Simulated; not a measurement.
Input and steps of a relaxation of cell and atoms on a 10-atom cell of BaTi2PbO6 built on tetragonal BaTiO3 (relaxed group Pmm2) (r2SCAN). The starting cell comes from a relaxation with PBE.

```yaml
crystal:
  lattice:
    - [3.8942572153, 0.0, 0.0]
    - [0.0, 7.7782333073, 0.0]
    - [0.0, 0.0, 4.6353081662]
  atoms:
    - { symbol: Ba, position: [0.5, 0.0, 0.3788274647] }
    - { symbol: Ti, position: [0.0, 0.7505069526, 0.8732103881] }
    - { symbol: O, position: [0.5, 0.7474162645, 0.965677093] }
    - { symbol: O, position: [0.0, 0.0, 0.95010523] }
    - { symbol: O, position: [0.0, 0.7537751112, 0.4945622399] }
    - { symbol: Pb, position: [0.5, 0.5, 0.3032206539] }
    - { symbol: Ti, position: [0.0, 0.2494930474, 0.8732103881] }
    - { symbol: O, position: [0.5, 0.2525837355, 0.965677093] }
    - { symbol: O, position: [0.0, 0.5, 0.9809532294] }
    - { symbol: O, position: [0.0, 0.2462248888, 0.4945622399] }
kpoints:
  mp_grid: { grid: [6, 4, 6] }
hamiltonian:
  xc: r2scan
scf:
  occupations: { method: fermi_dirac, width: 0.02 }
relax:
  f_tol: 0.005
  cell: {}
```

The trajectory has 12 recorded frames, each with fractional positions and then forces in eV/Å along x, y and z. The last, and any step after a large change of cell, is solved on a basis re-selected at its cell; pressure is positive in compression.

Step 1: energy 0.0 meV/atom from step 1, largest force component 0.221 eV/Å, pressure -3.52 GPa; a = 3.894 Å, b = 7.778 Å, c = 4.635 Å, α = 90.00°, β = 90.00°, γ = 90.00°
```
Ba 0.5000 0.0000 0.3788     0.000   0.000   0.056
Ti 0.0000 0.7505 0.8732     0.000   0.003  -0.133
O  0.5000 0.7474 0.9657     0.000  -0.081  -0.010
O  0.0000 0.0000 0.9501     0.000   0.000  -0.079
O  0.0000 0.7538 0.4946     0.000  -0.028   0.221
Pb 0.5000 0.5000 0.3032     0.000   0.000  -0.190
Ti 0.0000 0.2495 0.8732     0.000  -0.003  -0.133
O  0.5000 0.2526 0.9657     0.000   0.081  -0.010
O  0.0000 0.5000 0.9810     0.000   0.000   0.058
O  0.0000 0.2462 0.4946     0.000   0.028   0.221
```

Step 2: energy -2.1 meV/atom from step 1, largest force component 0.750 eV/Å, pressure +1.89 GPa; a = 3.863 Å, b = 7.715 Å, c = 4.437 Å, α = 90.00°, β = 90.00°, γ = 90.00°
```
Ba 0.5000 0.0000 0.3975     0.000   0.000  -0.200
Ti 0.0000 0.7499 0.8705     0.000  -0.267   0.750
O  0.5000 0.7463 0.9684     0.000   0.089  -0.363
O  0.0000 0.0000 0.9496     0.000   0.000  -0.374
O  0.0000 0.7508 0.4770     0.000   0.060   0.032
Pb 0.5000 0.5000 0.3145     0.000   0.000   0.102
Ti 0.0000 0.2501 0.8705     0.000   0.267   0.750
O  0.5000 0.2537 0.9684     0.000  -0.089  -0.363
O  0.0000 0.5000 0.9866     0.000   0.000  -0.367
O  0.0000 0.2492 0.4770     0.000  -0.060   0.032
```

Step 3: energy -6.0 meV/atom from step 1, largest force component 0.170 eV/Å, pressure +0.03 GPa; a = 3.877 Å, b = 7.742 Å, c = 4.504 Å, α = 90.00°, β = 90.00°, γ = 90.00°
```
Ba 0.5000 0.0000 0.3851     0.000   0.000   0.111
Ti 0.0000 0.7498 0.8743     0.000  -0.096   0.170
O  0.5000 0.7464 0.9663     0.000   0.016  -0.136
O  0.0000 0.0000 0.9473     0.000   0.000  -0.125
O  0.0000 0.7518 0.4860     0.000   0.009   0.000
Pb 0.5000 0.5000 0.3096     0.000   0.000   0.097
Ti 0.0000 0.2502 0.8743     0.000   0.096   0.170
O  0.5000 0.2536 0.9663     0.000  -0.016  -0.136
O  0.0000 0.5000 0.9848     0.000   0.000  -0.153
O  0.0000 0.2482 0.4860     0.000  -0.009   0.000
```

Step 4: energy -7.8 meV/atom from step 1, largest force component 0.150 eV/Å, pressure +0.47 GPa; a = 3.884 Å, b = 7.754 Å, c = 4.443 Å, α = 90.00°, β = 90.00°, γ = 90.00°
```
Ba 0.5000 0.0000 0.3921     0.000   0.000   0.069
Ti 0.0000 0.7493 0.8770     0.000   0.012   0.150
O  0.5000 0.7465 0.9631     0.000   0.000  -0.048
O  0.0000 0.0000 0.9443     0.000   0.000  -0.038
O  0.0000 0.7520 0.4831     0.000  -0.054  -0.113
Pb 0.5000 0.5000 0.3142     0.000   0.000   0.086
Ti 0.0000 0.2507 0.8770     0.000  -0.012   0.150
O  0.5000 0.2535 0.9631     0.000   0.000  -0.048
O  0.0000 0.5000 0.9830     0.000   0.000  -0.094
O  0.0000 0.2480 0.4831     0.000   0.054  -0.113
```

Step 5: energy -10.0 meV/atom from step 1, largest force component 0.359 eV/Å, pressure +1.33 GPa; a = 3.911 Å, b = 7.805 Å, c = 4.268 Å, α = 90.00°, β = 90.00°, γ = 90.00°
```
Ba 0.5000 0.0000 0.4105     0.000   0.000  -0.095
Ti 0.0000 0.7480 0.8837     0.000   0.040   0.315
O  0.5000 0.7462 0.9559     0.000   0.030   0.053
O  0.0000 0.0000 0.9366     0.000   0.000   0.094
O  0.0000 0.7492 0.4727     0.000   0.003  -0.359
Pb 0.5000 0.5000 0.3291     0.000   0.000   0.055
Ti 0.0000 0.2520 0.8837     0.000  -0.040   0.315
O  0.5000 0.2538 0.9559     0.000  -0.030   0.053
O  0.0000 0.5000 0.9792     0.000   0.000  -0.073
O  0.0000 0.2508 0.4727     0.000  -0.003  -0.359
```

Step 6 (rejected): energy -9.5 meV/atom from step 1, largest force component 0.477 eV/Å, pressure -1.33 GPa; a = 3.938 Å, b = 7.864 Å, c = 4.197 Å, α = 90.00°, β = 90.00°, γ = 90.00°
```
Ba 0.5000 0.0000 0.4140     0.000   0.000   0.012
Ti 0.0000 0.7480 0.8929     0.000   0.108  -0.477
O  0.5000 0.7464 0.9550     0.000   0.002  -0.024
O  0.0000 0.0000 0.9388     0.000   0.000  -0.005
O  0.0000 0.7500 0.4615     0.000  -0.044   0.464
Pb 0.5000 0.5000 0.3348     0.000   0.000   0.153
Ti 0.0000 0.2520 0.8929     0.000  -0.108  -0.477
O  0.5000 0.2536 0.9550     0.000  -0.002  -0.024
O  0.0000 0.5000 0.9737     0.000   0.000  -0.085
O  0.0000 0.2500 0.4615     0.000   0.044   0.464
```

Step 7: energy -11.2 meV/atom from step 1, largest force component 0.069 eV/Å, pressure -0.12 GPa; a = 3.925 Å, b = 7.836 Å, c = 4.233 Å, α = 90.00°, β = 90.00°, γ = 90.00°
```
Ba 0.5000 0.0000 0.4105     0.000   0.000  -0.009
Ti 0.0000 0.7484 0.8877     0.000  -0.018  -0.070
O  0.5000 0.7465 0.9558     0.000   0.021   0.010
O  0.0000 0.0000 0.9382     0.000   0.000   0.033
O  0.0000 0.7497 0.4675     0.000  -0.011   0.054
Pb 0.5000 0.5000 0.3337     0.000   0.000   0.033
Ti 0.0000 0.2516 0.8877     0.000   0.018  -0.070
O  0.5000 0.2535 0.9558     0.000  -0.021   0.010
O  0.0000 0.5000 0.9756     0.000   0.000  -0.045
O  0.0000 0.2503 0.4675     0.000   0.011   0.054
```

Step 8: energy -11.3 meV/atom from step 1, largest force component 0.034 eV/Å, pressure +0.05 GPa; a = 3.932 Å, b = 7.851 Å, c = 4.197 Å, α = 90.00°, β = 90.00°, γ = 90.00°
```
Ba 0.5000 0.0000 0.4132     0.000   0.000  -0.033
Ti 0.0000 0.7482 0.8890     0.000   0.025   0.016
O  0.5000 0.7467 0.9550     0.000  -0.005   0.003
O  0.0000 0.0000 0.9382     0.000   0.000   0.016
O  0.0000 0.7495 0.4651     0.000  -0.017   0.001
Pb 0.5000 0.5000 0.3370     0.000   0.000   0.014
Ti 0.0000 0.2518 0.8890     0.000  -0.025   0.016
O  0.5000 0.2533 0.9550     0.000   0.005   0.003
O  0.0000 0.5000 0.9737     0.000   0.000  -0.034
O  0.0000 0.2505 0.4651     0.000   0.017   0.001
```

Step 9: energy -11.3 meV/atom from step 1, largest force component 0.009 eV/Å, pressure -0.03 GPa; a = 3.930 Å, b = 7.847 Å, c = 4.209 Å, α = 90.00°, β = 90.00°, γ = 90.00°
```
Ba 0.5000 0.0000 0.4110     0.000   0.000   0.006
Ti 0.0000 0.7482 0.8886     0.000   0.003  -0.002
O  0.5000 0.7466 0.9555     0.000   0.003   0.004
O  0.0000 0.0000 0.9389     0.000   0.000   0.003
O  0.0000 0.7494 0.4661     0.000  -0.006  -0.003
Pb 0.5000 0.5000 0.3365     0.000   0.000   0.002
Ti 0.0000 0.2518 0.8886     0.000  -0.003  -0.002
O  0.5000 0.2534 0.9555     0.000  -0.003   0.004
O  0.0000 0.5000 0.9733     0.000   0.000  -0.009
O  0.0000 0.2506 0.4661     0.000   0.006  -0.003
```

Step 10: energy -11.3 meV/atom from step 1, largest force component 0.007 eV/Å, pressure -0.02 GPa; a = 3.929 Å, b = 7.847 Å, c = 4.209 Å, α = 90.00°, β = 90.00°, γ = 90.00°
```
Ba 0.5000 0.0000 0.4111     0.000   0.000   0.003
Ti 0.0000 0.7482 0.8885     0.000   0.000   0.001
O  0.5000 0.7467 0.9558     0.000   0.001  -0.003
O  0.0000 0.0000 0.9386     0.000   0.000   0.007
O  0.0000 0.7493 0.4661     0.000  -0.004  -0.002
Pb 0.5000 0.5000 0.3366     0.000   0.000   0.000
Ti 0.0000 0.2518 0.8885     0.000   0.000   0.001
O  0.5000 0.2533 0.9558     0.000  -0.001  -0.003
O  0.0000 0.5000 0.9730     0.000   0.000  -0.003
O  0.0000 0.2507 0.4661     0.000   0.004  -0.002
```

Step 11: energy -11.3 meV/atom from step 1, largest force component 0.002 eV/Å, pressure +0.01 GPa; a = 3.929 Å, b = 7.847 Å, c = 4.208 Å, α = 90.00°, β = 90.00°, γ = 90.00°
```
Ba 0.5000 0.0000 0.4113     0.000   0.000   0.001
Ti 0.0000 0.7482 0.8886     0.000  -0.002   0.000
O  0.5000 0.7467 0.9556     0.000   0.002   0.000
O  0.0000 0.0000 0.9388     0.000   0.000   0.000
O  0.0000 0.7492 0.4660     0.000   0.002   0.000
Pb 0.5000 0.5000 0.3367     0.000   0.000   0.001
Ti 0.0000 0.2518 0.8886     0.000   0.002   0.000
O  0.5000 0.2533 0.9556     0.000  -0.002   0.000
O  0.0000 0.5000 0.9729     0.000   0.000  -0.001
O  0.0000 0.2508 0.4660     0.000  -0.002   0.000
```

Step 12: energy -10.8 meV/atom from step 1, largest force component 0.002 eV/Å, pressure +0.02 GPa; a = 3.929 Å, b = 7.847 Å, c = 4.208 Å, α = 90.00°, β = 90.00°, γ = 90.00°
```
Ba 0.5000 0.0000 0.4113     0.000   0.000   0.001
Ti 0.0000 0.7482 0.8886     0.000  -0.001   0.002
O  0.5000 0.7467 0.9556     0.000   0.002  -0.001
O  0.0000 0.0000 0.9388     0.000   0.000   0.000
O  0.0000 0.7492 0.4660     0.000   0.002  -0.002
Pb 0.5000 0.5000 0.3367     0.000   0.000   0.002
Ti 0.0000 0.2518 0.8886     0.000   0.001   0.002
O  0.5000 0.2533 0.9556     0.000  -0.002  -0.001
O  0.0000 0.5000 0.9729     0.000   0.000  -0.002
O  0.0000 0.2508 0.4660     0.000  -0.002  -0.002
```

In 11 steps the volume changed by -7.6 %; between the first SCF and the last, each on a basis chosen for its cell, the energy fell by 10.8 meV an atom. At the end: space group Pmm2 (No. 25), orthorhombic; conventional cell a = 3.929 Å, b = 7.847 Å, c = 4.208 Å, 12.97 Å³ an atom. Ba is surrounded by 12 O at 2.76–3.03 Å; Ti is surrounded by 6 O at 1.78–2.43 Å; O is surrounded by 2 Ti at 1.98 Å and 1 Pb at 2.51 Å and 2 Ba at 2.76–3.03 Å; O is surrounded by 2 Ti at 1.99 Å and 4 Ba at 2.80–2.96 Å; O is surrounded by 2 Ti at 1.78–2.43 Å and 2 Ba at 2.79 Å; Pb is surrounded by 4 O at 2.49–2.51 Å; O is surrounded by 2 Ti at 1.98 Å and 2 Pb at 2.49 Å.

Run as `dft run input.yaml --threads 2 --pin off --max-ram 29491MiB --backend cpu --events-out ev --progress --plain --runs-dir out`. It took 4.8 min on 2 threads of AMD EPYC 7R13 Processor (Zen 3), on a shared host, load about 0.8 per core; peak host memory 0.98 GiB.

Note: simulated data, non-magnetic, for a generated structure that need not be the stable one.
